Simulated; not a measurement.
The alloy In(As,Sb) on the zincblende lattice, x the share of Sb, all cells relaxed with r2SCAN. No spin polarisation and no zero-point or thermal terms; whether a cell exists isn't addressed.

End members: InAs (x = 0) with 28.50 Å³ an atom and an HSE06 gap of 0.36 eV (Γ); InSb (x = 1) with 35.27 Å³ and 0.30 eV (Γ). An ordered cell: In3Sb2As (Imm2, 6 atoms, x = 0.667).

**What volume does Vegard's law give at x = 0.667, and how far is the ordered cell from it?** Lengths go as V^(1/3): 3.0546 and 3.2795 Å at the ends, so (1 − x) × 3.0546 + x × 3.2795 = 3.2045 Å and V = 32.91 Å³ an atom. The relaxed cell has 32.88 Å³, -0.1 % from Vegard's value.

**The HSE06 gap of that cell is 0.14 eV (Γ). What bowing does it imply?** The straight line gives (1 − x) × 0.36 + x × 0.30 = 0.320 eV, so b = (0.320 − 0.14)/(x(1 − x)) = +0.180/0.2222 = 0.81 eV. It belongs to this ordering; a random alloy can bow more or less.

**Use that b to estimate the gap at x = 0.750.** E_g ≈ 0.31 − 0.81 × 0.1875 = 0.16 eV. The ordered cell In4Sb3As (P-4m2, 8 atoms, x = 0.750) has 0.16 eV, 0.00 eV from the estimate; orderings and meshes differ from cell to cell.

No spin-orbit coupling is included; it can move band edges with weight on the heavy atoms by tenths of an eV.

The meshes of the hybrids are coarse, so their gaps aren't converged to the digits shown.

Cost: 16 timed runs behind this (inputs of 2 to 8 atoms) took 0.98 s to 4.3 min of wall time each (median 29 s), on 4 threads of various Arm Neoverse and Intel Xeon processors. For example: r2SCAN relaxation (4 runs), 5.1 s to 2.2 min each; HSE06 single point (4 runs), 14 s to 4.3 min each. Each time covers all that its run computed. The hosts were shared, and the program was a development build.
